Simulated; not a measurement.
# Two states of CuO

```xyz
4
Lattice="4.2767 2.1384 2.1384 2.1384 4.2767 2.1384 2.1384 2.1384 4.2767" Properties=species:S:1:pos:R:3 pbc="T T T"
Cu    0.0000    0.0000    0.0000
Cu    4.2767    4.2767    4.2767
O     2.1384    2.1384    2.1384
O     6.4151    6.4151    6.4151
```

Level: PBE, with U_eff = 6.04 eV on Cu d (all-electron-ortho-atomic projectors); 420 eV; 7×7×7 Γ-centred mesh; fermi-dirac occupations (width 0.1 eV); the program, fixed geometry.

State A: Cu1 up, Cu2 down (collinear spin). State B: Cu1 up, Cu2 up, O3 up, O4 up (collinear spin).

Question: Compare the two self-consistent states.

Answer: State B is lower by 1.2 meV an atom at zero smearing; in free energy at this smearing B lies -3.9 meV an atom from A. So small a gap isn't resolved on this mesh where a state is a metal.

```json
{"state": "A", "free energy (meV/atom)": "3.9", "largest moment in a small sphere (μB)": "0.54", "net moment (μB/cell)": "0.00", "gap on mesh (eV)": "0.08 (under the smearing)", "pressure (GPa)": "0.4", "largest force (eV/Å)": "1.47"}
{"state": "B", "free energy (meV/atom)": "0.0", "largest moment in a small sphere (μB)": "0.54", "net moment (μB/cell)": "1.81", "gap on mesh (eV)": "metal", "pressure (GPa)": "0.8", "largest force (eV/Å)": "1.04"}
```

Origin: a known structure type with other elements, at an estimated volume, so it need not be a known compound. Caveats: the state breaks the symmetry of the cell; the k mesh is coarse if the cell is a metal.

Of two timed runs behind this (inputs of 4 atoms), the shorter needed 2.6 min of wall time and the longer 2.9 min, on one thread (processor not recorded). The program was a development build.
